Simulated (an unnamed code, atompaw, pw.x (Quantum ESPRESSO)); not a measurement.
# From atom to crystal: PAW (atompaw) potential for Pd (Z = 46)

atompaw 4.2.0.5 input, output lines left out:

```
Pd 46
GGA-PBE scalarrelativistic loggrid 1500 logderivrange -2 5 176
5 5 4 0 0 0
5 0 0
5 1 0
0 0 0
c
c
c
c
v
c
c
c
v
c
v
2
3.00 2.70 2.95 1.55
y
1.15
n
y
0.65
n
y
0.85
n
custom polynom2 7 10 vanderbiltortho sinc
3 -0.5 troulliermartins
3.00
3.00
3.00
3.00
3.00
2.15
```

Crystal test: diamond Pd in pw.x 7.5, no spin, 8³ k-points, Fermi–Dirac smearing 0.01 Ry, cutoffs 55/550 Ry. The reference is all-electron LAPW (unnamed code) with the same functional, mesh and smearing; V0 and B0 come from Birch–Murnaghan fits to the pressures at five volumes. Errors are pseudo minus all-electron; Δ is the rms difference of the E(V) curves that follow from these fits, minima aligned, over ±6 % about the mean V0. Mesh and smearing are coarse, so the numbers serve the comparison and aren't converged zero-temperature values; the lattice is a test structure that the element need not adopt.

All-electron: a0 = 5.812 Å (V0 = 24.55 Å³/atom), B0 = 66.1 GPa.

Question: How far does the potential miss the all-electron equation of state?

Answer: mean pressure error (GPa): +8.23. The pressure does not cross zero within the volumes sampled, so no fit is given. The largest radius (3.00 bohr) exceeds half the bond length (2.38 bohr), so the spheres overlap, which is one possible source of error among others. This is a poor potential for the solid.

```tsv
V (Å³/atom)	P all-electron (GPa)	P pseudo (GPa)
23.270	4.07	14.38
23.883	1.95	11.15
24.495	0.14	8.29
25.107	-1.41	5.78
25.720	-2.72	3.58
```

Question: At the middle volume, how do free energy and pressure move when the wave cutoff is lowered (ecutrho held at 550 Ry)?

Answer:

| cutoff (Ry) | shift of F (meV/atom) | shift of P (GPa) |
| --- | --- | --- |
| 25 | +40.2 | -0.05 |
| 33 | +16.9 | -0.56 |
| 44 | +5.9 | -0.19 |

The run at the middle volume (29 k-points, 9 iterations) took about 29 s on one core of a shared host (Intel(R) Xeon(R) Platinum 8488C, 96 threads, 372 GiB, load 59).
